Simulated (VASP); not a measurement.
GeRh:

```
Ge Rh
1.0
     3.01454    0.00000    0.00000
     0.00000    3.01454    0.00000
     0.00000    0.00000    3.01454
Ge Rh
1 1
Direct
  0.00000 0.00000 0.00000
  0.50000 0.50000 0.50000
```

The cell was built by a generator and needn't be a form met in nature.

Base run:

| Item | Value |
| --- | --- |
| Program | VASP 6.6.1 |
| Functional | r2SCAN |
| Potentials or basis | VASP PAW PBE potentials, release 64 (Ge_d, Rh_pv) |
| Cutoff | 520 eV |
| k mesh | 6 × 6 × 6 |
| Occupations | tetrahedron |
| Spin | no spin polarisation |

Its results: band gap on the k mesh none (metal or under the smearing width); pressure 7.0 GPa.

The run is repeated on the same cell with these changes: k mesh from 6 × 6 × 6 to 6 × 6 × 6, shifted; further incar settings from ALGO = Normal; EDIFF = 1e-07; NBANDS = 22 to ALGO = Normal; EDIFF = 1e-06; NBANDS = 22. What comes out?

Band gap on the k mesh none (metal or under the smearing width); pressure 7.7 GPa.

Caveats: the PAW data sets were made with another functional, which shifts forces and pressure a little; tetrahedron occupations give inexact forces and stress in metals.

Time and hardware: of two timed runs behind this (r2SCAN single point; inputs of 2 atoms), the shorter took 42 s of wall time and the longer 76 s, on one MPI rank of AMD EPYC 7R43 (Zen 3). Launch command: `mpirun -np 1 vasp_std > vasp.out`. The hosts were shared with other jobs.
